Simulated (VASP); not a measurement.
**From an unnamed-code input to VASP: MgSe (zincblende)**

Unnamed-code input

```yaml
crystal:
  lattice:
    - [0.0, 2.973541485, 2.973541485]
    - [2.973541485, 0.0, 2.973541485]
    - [2.973541485, 2.973541485, 0.0]
  atoms:
    - { symbol: Mg, position: [0.0, 0.0, 0.0] }
    - { symbol: Se, position: [0.25, 0.25, 0.25] }
kpoints:
  mp_grid: { grid: [4, 4, 4] }
hamiltonian:
  xc: pbe
scf:
  occupations: { method: fixed }
gw:
  n_empty_bands: 156
  ecut_chi: 120
  qp_bands: [v2, c2]
  qp_kpoints: band_edges
  screening: { model: contour_deformation }
```

Question: Write VASP inputs for this cell and level of theory.

Answer: 

INCAR, step 1 (ground state)

```
EDIFF = 1E-7
LREAL = .FALSE.
NELM = 120
PREC = Accurate
LCHARG = .FALSE.
GGA = PE
LWAVE = .TRUE.
ISMEAR = 0
SIGMA = 0.01
LASPH = .TRUE.
ENCUT = 400
```

INCAR, step 2 (empty bands)

```
GGA = PE
ALGO = Exact
NELM = 1
PREC = Accurate
SIGMA = 0.01
LOPTICS = .TRUE.
LREAL = .FALSE.
LCHARG = .FALSE.
ISMEAR = 0
ISTART = 1
EDIFF = 1E-7
NBANDS = 164
ENCUT = 400
LASPH = .TRUE.
LWAVE = .TRUE.
```

INCAR, step 3 (GW)

```
NELM = 120
SIGMA = 0.01
ENCUTGWSOFT = 120
LASPH = .TRUE.
ALGO = EVGW0
LREAL = .FALSE.
NELMGW = 1
LWAVE = .FALSE.
PREC = Accurate
PRECFOCK = Fast
EDIFF = 1E-7
ENCUT = 400
NBANDSGW = 16
LCHARG = .FALSE.
NOMEGA = 64
ISMEAR = 0
ENCUTGW = 120
NBANDS = 164
ISTART = 1
GGA = PE
```

KPOINTS

```
KPOINTS created by Atomic Simulation Environment
0
Gamma
4 4 4
0 0 0
```

POSCAR

```
Mg Se
 1.0000000000000000
     0.0000000000000000    2.9735414850465904    2.9735414850465904
     2.9735414850465904    0.0000000000000000    2.9735414850465904
     2.9735414850465904    2.9735414850465904    0.0000000000000000
 Mg  Se
   1   1
Cartesian
  0.0000000000000000  0.0000000000000000 -0.0000000000000000
  1.4867707425232952  1.4867707425232952  1.4867707425232952
```

VASP ran with the GW set of PAW datasets (16 valence electrons in the cell). Other inputs would serve too.

```csv
,unnamed code,VASP
PBE gap on the mesh,2.64 eV,2.63 eV
G₀W₀ gap on the mesh,4.08 eV,4.22 eV
```

The two codes use different PAW datasets and cutoffs. VASP's cell holds 16 valence electrons and the unnamed code's 26. Both sum 156 empty bands with a screening cutoff of 120 eV, short of the basis and mesh limit, and the G₀W₀ gap is that of the linearised levels of the first step.
